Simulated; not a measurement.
**Calculated with an electronic-structure code: BaGaGeH, single run**

input.yaml:

```yaml
crystal:
  lattice:
    - [4.309367, 0.0, 0.0]
    - [-2.154683, 3.732023, 0.0]
    - [0.0, 0.0, 5.279938]
  atoms:
    - { symbol: Ba, position: [0.0, 0.0, 0.0] }
    - { symbol: H, position: [0.6667, 0.3333, 0.8759] }
    - { symbol: Ge, position: [0.3333, 0.6667, 0.4555] }
    - { symbol: Ga, position: [0.6667, 0.3333, 0.5423] }
  symmetry: { tolerance: 0.0003 }
kpoints:
  mp_grid: { grid: [5, 5, 4], shift: [0, 0, 0] }
magnetization:
  spin_polarized: false
scf:
  occupations: { method: fermi_dirac, width: 0.0231 }
hamiltonian:
  pseudopotentials: { kind: paw }
  xc: pbe
basis:
  ecutwfc: 420
output:
  forces: true
  stress: true
  eigenvalues: true
  write_density: true
  write_potential: true
  elf: true
  volumetric_format: npy
```

The command:

```bash
dft run input.yaml --threads 1 --pin off --max-ram 2560MiB --backend cpu --events-out ev --progress --plain --runs-dir out
```

Origin of the cell: a known structure type with other elements, at an estimated volume, so it need not be a known compound.

Output (shortened):

```
SCF iter   1: F=—  HF=-14045.405830 eV  Δρ=1.34e-3  dr2=1.74e-3
SCF iter   2: F=—  HF=-14045.404781 eV  Δρ=8.84e-4  dr2=6.33e-4
SCF iter   3: F=—  HF=-14045.404771 eV  Δρ=3.75e-4  dr2=1.41e-4
SCF iter   4: F=—  HF=-14045.404788 eV  Δρ=9.34e-5  dr2=1.20e-5
SCF iter   5: F=—  HF=-14045.404765 eV  Δρ=4.00e-5  dr2=1.43e-6
SCF iter   6: F=—  HF=-14045.404765 eV  Δρ=1.76e-5  dr2=2.69e-7
SCF iter   7: F=-14045.404765 eV  HF=-14045.404765 eV  Δρ=4.59e-6  dr2=1.77e-8
SCF 1 converged in 7 iterations: F = -14045.404765 eV  dr2 = 1.77e-8
SCF converged after 7 iterations
Free energy (F): -14045.404765 eV
Harris-Foulkes:  -14045.404765 eV  (|F-HF|=2.16e-8)
Internal energy: -14045.404756 eV  (E = F + TS)
E sigma→0 (E₀):  -14045.404760 eV
Entropy (-TS):   -0.000010 eV (-0.002 meV/atom)
Fermi energy:    8.771363 eV
--- Per-component energies (eV) ---
  E_band       = -225.028814
  E_kinetic    = 410.431961
  E_local      = -5158.366669  (includes V_loc(G=0)·N_el)
  E_nonlocal   = 900.357783
  E_hartree    = 2326.588812
  E_xc         = -322.902233
  E_vxc        = -271.492739  (∫ρ·V_xc dr)
  E_paw        = -9234.126558  (= ΣΔE_a)
  E_vpaw       = -759.133339  (= ΣTr[D̂ρ^β])
  E_aug_tail   = -0.001018  (compensation charges beyond the density's cutoff)
  E_ewald      = -2967.386834
  E_smearing   = -0.000010  (= −TS)
  Σ components = -14045.404765   (vs F -14045.404765, Δ=0.00e0)
--- Forces (eV/Å), atoms counted from 1 ---
  atom   1  Ba     0.000000    -0.000000    -0.010449
  atom   2  H     -0.000000     0.000000     0.006963
  atom   3  Ge     0.000000    -0.000000    -0.180241
  atom   4  Ga     0.000000     0.000000     0.183723
  max |Σ_I F_I| component: 4.00e-6 eV/Å
--- Stress (GPa, compression-positive) ---
        1.790652       0.000000       0.000000
        0.000000       1.790652       0.000000
        0.000000       0.000000      -0.228651
  P = ⅓ Tr σ = 1.1176 GPa (11.176 kbar)
```

It ran for 3.5 s on 1 thread of Intel(R) Xeon(R) Platinum 8488C (Sapphire Rapids), with other jobs on the host, peak memory 0.41 GiB, from the program's own first density.
